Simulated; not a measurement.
All numbers below come from an electronic-structure code, DFT PBE, scalar-relativistic, plane waves, PAW. Settings: cutoff 420 eV, Γ-centred meshes spaced at most about 0.3 Å⁻¹ (2π included), Gaussian smearing. No spin polarisation in the final relaxations.

Temperature and zero-point effects are left out. All come from trial cells, and lower structures may exist.

**Question.** Which of these relaxed structures of HfH₃F is the lowest in energy?
1.

```cif
data_structure
_symmetry_space_group_name_H-M 'Amm2'
_symmetry_Int_Tables_number 38
_cell_length_a 3.0355
_cell_length_b 5.6899
_cell_length_c 7.3880
_cell_angle_alpha 90.000
_cell_angle_beta 90.000
_cell_angle_gamma 90.000
_cell_volume 127.60
loop_
_atom_site_label
_atom_site_type_symbol
_atom_site_symmetry_multiplicity
_atom_site_Wyckoff_symbol
_atom_site_fract_x
_atom_site_fract_y
_atom_site_fract_z
_atom_site_occupancy
Hf1 Hf 2 a 0.00000 0.50000 0.55401 1
H1 H 2 a 0.00000 0.50000 0.81100 1
H2 H 4 e 0.50000 0.19661 0.13783 1
F1 F 2 b 0.50000 0.50000 0.35554 1
```

2.

```cif
data_structure
_symmetry_space_group_name_H-M 'Imm2'
_symmetry_Int_Tables_number 44
_cell_length_a 3.2703
_cell_length_b 5.1439
_cell_length_c 4.8553
_cell_angle_alpha 90.000
_cell_angle_beta 90.000
_cell_angle_gamma 90.000
_cell_volume 81.68
loop_
_atom_site_label
_atom_site_type_symbol
_atom_site_symmetry_multiplicity
_atom_site_Wyckoff_symbol
_atom_site_fract_x
_atom_site_fract_y
_atom_site_fract_z
_atom_site_occupancy
Hf1 Hf 2 b 0.50000 0.00000 0.39955 1
H1 H 4 d 0.00000 0.17899 0.57946 1
H2 H 2 b 0.50000 0.00000 0.76977 1
F1 F 2 a 0.00000 0.00000 0.10872 1
```

3.

```cif
data_structure
_symmetry_space_group_name_H-M 'R3m:H'
_symmetry_Int_Tables_number 160
_cell_length_a 4.2500
_cell_length_b 4.2500
_cell_length_c 7.8530
_cell_angle_alpha 90.000
_cell_angle_beta 90.000
_cell_angle_gamma 120.000
_cell_volume 122.84
loop_
_atom_site_label
_atom_site_type_symbol
_atom_site_symmetry_multiplicity
_atom_site_Wyckoff_symbol
_atom_site_fract_x
_atom_site_fract_y
_atom_site_fract_z
_atom_site_occupancy
Hf1 Hf 3 a 0.33333 0.66667 0.63006 1
H1 H 9 b 0.69416 0.84708 0.15624 1
F1 F 3 a 0.33333 0.66667 0.35951 1
```

4.

```cif
data_structure
_symmetry_space_group_name_H-M 'Cm'
_symmetry_Int_Tables_number 8
_cell_length_a 9.6830
_cell_length_b 3.1414
_cell_length_c 6.9859
_cell_angle_alpha 90.000
_cell_angle_beta 113.290
_cell_angle_gamma 90.000
_cell_volume 195.18
loop_
_atom_site_label
_atom_site_type_symbol
_atom_site_symmetry_multiplicity
_atom_site_Wyckoff_symbol
_atom_site_fract_x
_atom_site_fract_y
_atom_site_fract_z
_atom_site_occupancy
Hf1 Hf 2 a 0.60251 0.50000 0.05397 1
Hf2 Hf 2 a 0.90161 0.00000 0.44554 1
H1 H 2 a 0.99185 0.00000 0.23461 1
H2 H 2 a 0.96475 0.00000 0.75329 1
H3 H 2 a 0.67701 0.00000 0.26866 1
H4 H 2 a 0.80686 0.50000 0.52321 1
H5 H 2 a 0.82558 0.50000 0.23836 1
H6 H 2 a 0.97320 0.50000 0.00349 1
F1 F 2 a 0.05999 0.50000 0.53870 1
F2 F 2 a 0.19732 0.50000 0.93639 1
```

**Answer.** 4. It has space group Cm (No. 8); the next, 2, with space group Imm2 (No. 44), lies 251 meV/atom higher. Counting F or H atoms around Hf (for each partner element, those within 1.25 times its shortest distance or 1.15 times the sum of covalent radii, where it is the nearest in units of that sum or under 1.3), the lowest and the next both have Hf 9.

No dispersion correction is applied, so the spacing and binding between layers, chains or molecules are poorly described (Amm2), and this can change margins and order among such cells. Spin–orbit coupling, which can matter for Hf, is left out. With hydrogen, zero-point motion can shift such differences by 10 meV/atom or more. Cells relaxed within their symmetry can be saddle points. The Cm cell of HfH3F came from shaking the Amm2 one. Some candidate types were left out of the draw beforehand, so a known form may be missing.

Time and hardware: 4 of the runs behind this (PBE cell relaxation; inputs of 5 to 10 atoms) took 64 s to 2.7 min of wall time each, on one thread of Intel Xeon Platinum 8259CL (Skylake/Cascade Lake). Launch command: `dft run input.yaml --threads 1 --pin off --max-ram 2560MiB --backend cpu --events-out ev --progress --plain --runs-dir out`. The hosts were shared with other jobs. The program was a development build.
